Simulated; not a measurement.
All numbers below come from DFT PBE, scalar-relativistic, plane waves, PAW. Settings: cutoff 420 eV, Γ-centred meshes spaced at most about 0.3 Å⁻¹, and about 0.25 Å⁻¹ or finer for metals (2π included), Gaussian smearing. No spin polarisation.

All energies are static (0 K, no zero-point motion).

Two relaxed structures of Ge2Sb2Se:

A.

```cif
data_structure
_symmetry_space_group_name_H-M 'R-3m:H'
_symmetry_Int_Tables_number 166
_cell_length_a 4.0999
_cell_length_b 4.0999
_cell_length_c 25.4061
_cell_angle_alpha 90.000
_cell_angle_beta 90.000
_cell_angle_gamma 120.000
_cell_volume 369.85
loop_
_atom_site_label
_atom_site_type_symbol
_atom_site_symmetry_multiplicity
_atom_site_Wyckoff_symbol
_atom_site_fract_x
_atom_site_fract_y
_atom_site_fract_z
_atom_site_occupancy
Ge1 Ge 6 c 0.33333 0.66667 0.27028 1
Sb1 Sb 6 c 0.00000 0.00000 0.20546 1
Se1 Se 3 a 0.00000 0.00000 0.00000 1
```

B.

```cif
data_structure
_symmetry_space_group_name_H-M 'P-3m1'
_symmetry_Int_Tables_number 164
_cell_length_a 4.0132
_cell_length_b 4.0132
_cell_length_c 8.8986
_cell_angle_alpha 90.000
_cell_angle_beta 90.000
_cell_angle_gamma 120.000
_cell_volume 124.12
loop_
_atom_site_label
_atom_site_type_symbol
_atom_site_symmetry_multiplicity
_atom_site_Wyckoff_symbol
_atom_site_fract_x
_atom_site_fract_y
_atom_site_fract_z
_atom_site_occupancy
Ge1 Ge 2 d 0.33333 0.66667 0.31215 1
Sb1 Sb 2 d 0.33333 0.66667 0.88183 1
Se1 Se 1 b 0.00000 0.00000 0.50000 1
```

Question: Which would you expect to be lower, and how large is the difference?

Answer: A is lower, by 15 meV/atom. A has space group R-3m (No. 166), 24.7 Å³/atom and no gap on its mesh; B has space group P-3m1 (No. 164), 24.8 Å³/atom and no gap. Counting Ge or Sb atoms around Se (for each partner element, those within 1.25 times its shortest distance or 1.15 times the sum of covalent radii, where it is the nearest in units of that sum or under 1.3; the shortest distance is added where it exceeds 1.18 times the sum of covalent radii), A and B both have Se 6 from 2.9 Å. Even the lower one lies +0.08 eV/atom against the reference forms of the elements (uncorrected), so neither is stable at this level. Both come from invented guesses. The lowest form computed isn't among them: it has space group Cmc2_1 (No. 36), 30.1 Å³/atom and lies 77 meV/atom below the best shown.

For metals, differences of a few meV/atom aren't resolved. These runs have no spin–orbit coupling, which can matter for Sb. The zero gap of R-3m, P-3m1 may come from the functional, which often closes small gaps. Cells relaxed within their symmetry can be saddle points. Some candidate types were left out of the draw beforehand, so a known form may be missing.
